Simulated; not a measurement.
Computed with DFT PBE, scalar-relativistic, plane waves, PAW. All cells share a 420 eV cutoff and Γ-centred k meshes spaced at most about 0.3 Å⁻¹ (about 0.25 or finer for metals, 2π included). No spin polarisation.

Each guess is relaxed in cell and atoms at zero pressure, on a coarse mesh first where it starts far from rest and then on a converged one. The steps can't lower the symmetry of the start, but it can rise. Energies are static (0 K, no zero-point motion).

Two unrelaxed guesses for HfSnSe4:

A.

```yaml
crystal:
  lattice:
    - [6.28923, 0.00000, 0.00000]
    - [-3.14462, 5.44664, 0.00000]
    - [0.00000, 0.00000, 4.79531]
  atoms:
    - { symbol: Hf, position: [0.66667, 0.33333, 0.00000] }
    - { symbol: Sn, position: [0.00000, 0.00000, 0.00000] }
    - { symbol: Se, position: [0.33333, 0.66667, 0.00000] }
    - { symbol: Se, position: [0.66239, 0.83120, 0.50000] }
    - { symbol: Se, position: [0.16880, 0.83120, 0.50000] }
    - { symbol: Se, position: [0.16880, 0.33761, 0.50000] }
```

B.

```yaml
crystal:
  lattice:
    - [4.19887, 0.00000, 0.00000]
    - [-2.09944, 3.63633, 0.00000]
    - [0.00000, 0.00000, 8.72862]
  atoms:
    - { symbol: Hf, position: [0.00000, 0.00000, 0.00000] }
    - { symbol: Sn, position: [0.00000, 0.00000, 0.50000] }
    - { symbol: Se, position: [0.33333, 0.66667, 0.74327] }
    - { symbol: Se, position: [0.33333, 0.66667, 0.25673] }
    - { symbol: Se, position: [0.66667, 0.33333, 0.74327] }
    - { symbol: Se, position: [0.66667, 0.33333, 0.25673] }
```

Question: Where do they end, and which end is lower?

Answer: B ends lower, by 0.41 eV/atom. A: P-6m2 at 27.4 Å³/atom → P-6m2 at 26.1 Å³/atom; B: P6/mmm at 22.2 Å³/atom → P6/mmm at 21.9 Å³/atom. Counting Se atoms around Hf and Sn (those within 1.25 times the shortest such distance or 1.15 times the sum of covalent radii; a plus sign parts nearer from farther groups; the shortest distance is added where it is long for a bond), the end of A has Hf 3, Sn 3+6 and the end of B has Hf 12, Sn 12 from 3.4 Å. The end of A holds Se–Se nets (shortest 2.60 Å); in the end of B the shortest Se–Se distance is 2.69 Å, near bonding range too. End of A. Conventional cell: a = 5.256 Å, c = 6.552 Å. Hf is surrounded by 3 Sn at 3.03 Å and 3 Se at 3.03 Å; Sn is surrounded by 3 Hf at 3.03 Å, 3 Se at 3.03 Å and 6 Se at 3.62 Å; Se on a site of symmetry -6m2 has 3 Sn at 3.03 Å, 3 Hf at 3.03 Å and 6 Se at 3.60 Å; 1 more site not described. End of B. Conventional cell: a = 4.950 Å, c = 6.198 Å. Hf is surrounded by 2 Sn at 3.10 Å and 12 Se at 3.16 Å; Sn has 2 Hf at 3.10 Å and 12 Se at 3.35 Å; Se is surrounded by 1 Se at 2.69 Å, 3 Se at 2.86 Å, 3 Hf at 3.16 Å, 3 Sn at 3.35 Å and 1 Se at 3.50 Å.

Ends held by symmetry can be saddle points. Neither end is the lowest form computed: that has Hf and Sn ordered on cadmium iodide sites, space group P-3m1 (No. 164) and lies 0.83 eV/atom below the better end. These runs have no spin–orbit coupling, which can matter for Hf. Some structure types and database cells were kept out of the candidates from the start, so a known form may be missing.
